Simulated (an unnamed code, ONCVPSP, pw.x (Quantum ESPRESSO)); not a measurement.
From atom to crystal: ONCV potential for hydrogen

```
Element                 : H
Generator               : ONCVPSP 4.0.1
Type                    : optimised norm-conserving Vanderbilt (ONCV)
Functional              : PBE
Relativity              : scalar-relativistic
Frozen core             : none
Valence charge          : 1
Reference configuration : 1s1
Partial waves           : 1s: rc 1.25 bohr, ncon 4, nbas 9, qcut 5.4 1/bohr, 2 projectors, debl 1.5 Ha; p scattering state at 0.07 Ha: rc 1.05 bohr, ncon 4, nbas 8, qcut 6.8 1/bohr, 2 projectors, debl 0.6 Ha
Local potential         : polynomial inside 0.80 bohr (lpopt 5, dvloc0 0 Ha)
Core correction         : none
```

Crystal test: bcc H in pw.x 7.5, no spin, 18³ k-points, Fermi–Dirac smearing 0.01 Ry, cutoffs 75/300 Ry. The reference is all-electron LAPW (unnamed code) with the same functional, mesh and smearing; V0 and B0 come from Birch–Murnaghan fits to the pressures at five volumes. Errors are pseudo minus all-electron; Δ is the rms difference of the E(V) curves that follow from these fits, minima aligned, over ±6 % about the mean V0. Mesh and smearing are coarse, so the numbers serve the comparison and aren't converged zero-temperature values; the lattice is a test structure that the element need not adopt.

All-electron: a0 = 1.811 Å (V0 = 2.97 Å³/atom), B0 = 107.8 GPa.

Question: How far does the potential miss the all-electron equation of state?

Answer: mean pressure error (GPa): -0.22; a0 (Å): 1.809; a0 error (%): -0.08; B0 error (%): -0.5; Δ (meV/atom): 0.2.

| V (Å³/atom) | P all-electron (GPa) | P pseudo (GPa) |
| --- | --- | --- |
| 2.881 | 3.34 | 3.05 |
| 2.957 | 0.38 | 0.13 |
| 3.033 | -2.27 | -2.48 |
| 3.109 | -4.64 | -4.83 |
| 3.185 | -6.78 | -6.94 |

Question: At the middle volume, how do free energy and pressure move when the wave cutoff is lowered (ecutrho kept at four times it)?

Answer:

```tsv
cutoff (Ry)	shift of F (meV/atom)	shift of P (GPa)
34	+2.8	-0.21
45	+2.1	-0.03
60	+0.4	-0.15
```

The run at the middle volume (195 k-points, 3 iterations) took about 6.9 s on one core of a shared host (Intel(R) Xeon(R) Processor @ 2.60GHz, 24 threads, 32 GiB, load 21).
